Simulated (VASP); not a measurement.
# VASP inputs for CsCl (strained zincblende)

INCAR

```
ISMEAR = -1
ENCUT = 520
LCHARG = .TRUE.
IBRION = -1
GGA = PE
ISIF = 2
PREC = Accurate
NBANDS = 15
EDIFF = 1E-7
NELM = 120
LELF = .TRUE.
SIGMA = 0.02
LREAL = .FALSE.
NSW = 0
LWAVE = .FALSE.
LASPH = .TRUE.
```

KPOINTS

```
KPOINTS created by Atomic Simulation Environment
0
Gamma
6 6 6
0 0 0
```

KPOINTS_OPT

```
special points
6
Reciprocal
0.0000000000 0.0000000000 0.0000000000 1
-0.5000000000 -0.5000000000 0.0000000000 1
-0.3750000000 -0.3750000000 0.2500000000 1
-0.3750000000 0.0000000000 0.3750000000 1
0.0000000000 0.0000000000 0.5000000000 1
-0.5000000000 -0.2500000000 0.2500000000 1
```

POSCAR

```
Cs Cl
 1.0000000000000000
     0.0000000000000000    3.7705051472000002    4.1211475262999997
     3.7705051472000002    0.0000000000000000    4.1211475262999997
     3.7705051472000002    3.7705051472000002    0.0000000000000000
 Cs  Cl
   1   1
Cartesian
  0.0000000000000000  0.0000000000000000  0.0000000000000000
  1.8852525735999999  1.8852525735999999  2.0605737631499998
```

VASP ran with the recommended PBE PAW datasets (16 valence electrons in the cell).

Q: What does this run give?

A: gap between bands v and c 4.33 eV; least direct gap 4.58 eV; pressure 0.1 GPa.

Band v is the last that the valence electrons fill when counted band by band, and c is the next. Levels in eV from the top of v:

```
point    v−1      v     c   c+1
    Γ  -0.24  -0.24  4.33  7.44
    X  -0.01  -0.01  5.90  6.14
    K  -0.08  -0.04  5.99  6.46
    L  -0.16  -0.14  6.09  6.81
    W  -0.13   0.00  5.99  6.32
```

The PBE single point behind this (2 atoms in its input) took 25 s on one MPI rank of Intel Xeon 6975P-C. The command was `mpirun -np 1 vasp_std`. The host was shared with other jobs, which can slow a run.
